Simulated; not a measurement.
Level of theory: DFT PBE, scalar-relativistic, plane waves, PAW. Settings: cutoff 420 eV, Γ-centred meshes spaced at most about 0.3 Å⁻¹, and about 0.25 Å⁻¹ or finer for metals (2π included), Gaussian smearing. Spin is collinear in cells that carry moments; the others ran without spin or lost their moments.

Each guess is relaxed in cell and atoms at zero pressure, on a coarse mesh first where it starts far from rest and then on a converged one. The steps can't lower the symmetry of the start, but it can rise. Energies are static (0 K, no zero-point motion).

Two unrelaxed guesses for Ta₂Ti:

A.

```yaml
crystal:
  lattice:
    - [4.05821, 0.00000, 0.00000]
    - [-2.02911, 3.51451, 0.00000]
    - [0.00000, 0.00000, 2.91615]
  atoms:
    - { symbol: Ti, position: [0.00000, 0.00000, 0.00000] }
    - { symbol: Ta, position: [0.33333, 0.66667, 0.50000] }
    - { symbol: Ta, position: [0.66667, 0.33333, 0.50000] }
```

B.

```yaml
crystal:
  lattice:
    - [4.18676, 0.00000, 0.00000]
    - [-2.09338, 3.62584, 0.00000]
    - [0.00000, 0.00000, 3.49157]
  atoms:
    - { symbol: Ti, position: [0.00000, 0.00000, 0.00000] }
    - { symbol: Ta, position: [0.33333, 0.66667, 0.00000] }
    - { symbol: Ta, position: [0.66667, 0.33333, 0.00000] }
```

Question: Which guess leads to the lower structure, and by how much?

Answer: A ends lower, by 0.35 eV/atom. A: P6/mmm at 13.9 Å³/atom → P6/mmm at 18.4 Å³/atom; B: P6/mmm at 17.7 Å³/atom → P6/mmm at 19.1 Å³/atom. Counting all near atoms (those within 1.25 times the shortest distance at each site; a plus sign parts nearer from farther groups), the end of A has Ta 5+6, Ti 2+12 and the end of B has Ta 8, Ti 8. End of A. Conventional cell: a = 4.798 Å, c = 2.762 Å. Ta is surrounded by 5 Ta at 2.76–2.77 Å and 6 Ti at 3.10 Å; Ti has 2 Ti at 2.76 Å and 12 Ta at 3.10 Å. End of B. Conventional cell: a = 4.928 Å, c = 2.719 Å. Around Ti lie 2 Ti at 2.72 Å and 6 Ta at 2.85 Å; around Ta lie 5 Ta at 2.72–2.85 Å and 3 Ti at 2.85 Å.

Ends held by symmetry can be saddle points. Neither end is the lowest form computed: that has Ti and Ta ordered on fcc sites, space group Immm (No. 71) and lies 64 meV/atom below the better end. Even the lowest of the cells shown lies +0.20 eV/atom against the elements. Spin–orbit coupling, which can matter for Ta, is left out. The magnetic state reached may not be the lowest. Some types were kept out of the candidates beforehand, so the set may lack a known form.
